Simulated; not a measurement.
## One input, then a changed one: TiTeSe (1T layer)

First run: DFT, PBE, PAW with the program's default frozen-core files, scalar-relativistic.

Command: `dft run input.yaml --threads 1 --pin off --max-ram 3584MiB --backend cpu --events-out ev --progress --plain --runs-dir out` It took 28 s on 1 thread of Arm Neoverse V1 (shared host), peak memory 0.56 GiB.

```yaml
crystal:
  lattice:
    - [4.0133671982, 0.0, 0.0]
    - [-2.0066835991, 3.4756779483, 0.0]
    - [0.0, 0.0, 19.2758]
  atoms:
    - { symbol: Ti, position: [0.0, 0.0, 0.5112998967] }
    - { symbol: Se, position: [0.3333333333, 0.6666666667, 0.5849729964] }
    - { symbol: Te, position: [0.6666666667, 0.3333333333, 0.4150270036] }
kpoints:
  mp_grid: { grid: [12, 12, 1] }
  band_path:
    path:
      - [0.0, 0.0, 0.0]
      - [0.5, 0.0, 0.0]
      - [0.3333333333, 0.3333333333, 0.0]
      - [0.0, 0.0, 0.0]
      - [0.0, 0.0, 0.5]
      - [0.5, 0.0, 0.5]
      - [0.3333333333, 0.3333333333, 0.5]
      - [0.0, 0.0, 0.5]
      - [0.5, 0.0, 0.5]
    npoints: 8
scf:
  occupations: { method: fermi_dirac, width: 0.03 }
hamiltonian:
  xc: pbe
  pseudopotentials: { kind: paw }
output:
  forces: true
  stress: true
  eigenvalues: true
efield:
  axis: 3
  amplitude: 0
  dipole_correction: true
```

The layer was relaxed from a prototype, whose stability wasn't tested.

This run: both vectors of the relaxed plane scaled by 1.1.

It converges in 9 SCF iterations, largest force 1.181 eV/Å, work function 5.29 eV, cutoff 420 eV.

A second input differs as follows:

```diff
   occupations: { method: fermi_dirac, width: 0.03 }
+  max_iter: 80
 hamiltonian:
-  xc: pbe
+  xc: lda+u
   pseudopotentials: { kind: paw }
```

Task: What is wrong with it, and what does the program do?

Result: The change was made to test an unknown functional. The run is refused before any iteration. The log ends:
```
Error: YAML parse error: error: line 28 column 7: hamiltonian.xc: unknown variant `lda+u`, expected one of `lda`, `lda-pw`, `pw92`, `pbe`, `pbesol`, `rpbe`, `revpbe`, `blyp`, `pbe0`, `revpbe0`, `b3lyp`, `b3lyp5`, `hse06`, `wpbeh`, `hiss`, `lc_wpbe`, `cam_b3lyp`, `hf`, `r2scan`, `r2scanh`, `r2scan0`, `r2scan50`
  --> <input>:28:7
   |
26 |   max_iter: 80
27 | hamiltonian:
28 |   xc: lda+u
   |       ^ hamiltonian.xc: unknown variant `lda+u`, expected one of `lda`, `lda-pw`, `pw92`, `pbe`, `pbesol`, `rpbe`, `revpbe`, `blyp`, `pbe0`, `revpbe0`, `b3lyp`, `b3lyp5`, `hse06`, `wpbeh`, `hiss`, `lc_wpbe`, `cam_b3lyp`, `hf`, `r2scan`, `r2scanh`, `r2scan0`, `r2scan50`
29 |   pseudopotentials: { kind: paw }
30 | output:
   |
```
